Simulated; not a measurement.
Level of theory: DFT PBE, scalar-relativistic, plane waves, PAW. Settings: cutoff 420 eV, Γ-centred meshes spaced at most about 0.3 Å⁻¹, and about 0.25 Å⁻¹ or finer for metals (2π included), Gaussian smearing. No spin polarisation.

All energies are static (0 K, no zero-point motion).

Two relaxed structures of BeAs:

A. Space group Fm-3m (No. 225), cubic, a = 4.829 Å. Around Be lie 6 As at 2.41 Å; around As lie 6 Be at 2.41 Å.

B. Space group P6_3/mmc (No. 194), hexagonal, a = 3.732 Å, c = 4.669 Å. Be is surrounded by 2 Be at 2.33 Å and 6 As at 2.45 Å; As has 6 Be at 2.45 Å.

Question: Which would you expect to be lower, and how large is the difference?

Answer: B is lower, by 116 meV/atom. A has the rock salt type, space group Fm-3m (No. 225), 14.1 Å³/atom and no gap on its mesh; B has the nickel arsenide type, space group P6_3/mmc (No. 194), 14.1 Å³/atom and no gap. Even the lower one lies +0.09 eV/atom against the reference forms of the elements (uncorrected), so neither is stable at this level. Both come from invented guesses. The lowest form computed isn't among them: it has space group Pmmn (No. 59), 19.4 Å³/atom and lies 71 meV/atom below the best shown.

In Fm-3m an odd number of electrons in the primitive cell allows no gap without spin; a larger cell or a magnetic state could open one. Cells relaxed within their symmetry can be saddle points. Some types were kept out of the candidates beforehand, so the set may lack a known form.
